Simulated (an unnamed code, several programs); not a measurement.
CdBr2 in the fluorite structure, relaxed with r2SCAN in the unnamed code (plane waves, PAW): the symmetry is Fm-3m (No. 225, cubic); conventional cell a = 6.941 Å, 27.86 Å³ an atom. Cd has 8 Br at 3.01 Å; Br has 4 Cd at 3.01 Å. The cell was then scaled with its shape and fractional coordinates held. These are computed values for a spin-unpolarised cell that may be hypothetical; none is a measurement.

```
V (Å³/atom)  E (meV/atom)
     26.193         15.84
     27.029          3.68
     27.865          0.00
     29.537         12.84
```

(1) Pass a cubic E = c₀ + c₁u + c₂u² + c₃u³, with u = V − 27.656 Å³, through these points.

(2) Where is the minimum, and what bulk modulus follows?

(3) Predict the energy and the pressure at the withheld volume, 28.701 Å³.

## Answers

(1) c₀ = 0.20, c₁ = -2.046, c₂ = 5.364, c₃ = -0.3737 (meV and Å³).

(2) dE/du = 0 at u = +0.195, so V₀ = 27.85 Å³. B = V₀ d²E/dV² = 27.85 × (2c₂ + 6c₃u) = 27.85 × 10.291 = 287 meV/Å³, and 1 meV/Å³ is 0.16022 GPa: 46 GPa. A third-order Birch-Murnaghan fit to all five points gives 27.85 Å³ and 45 GPa.

(3) With u = +1.045: E ≈ 3.49 meV and P = −dE/dV ≈ -1.27 GPa. The run gives 3.44 meV and, from its stress, -1.26 GPa.

Cost: 5 of the runs behind this (r2SCAN single point; inputs of 3 atoms) needed 2.6 to 3.4 s of wall time each (median 2.8 s), on 2 threads of Arm Neoverse V1. Launch command: `dft run input.yaml --threads 2 --pin off --max-ram 2764MiB --backend cpu --events-out ev --progress --plain --runs-dir out`. The hosts were shared, and the unnamed code was a development build.
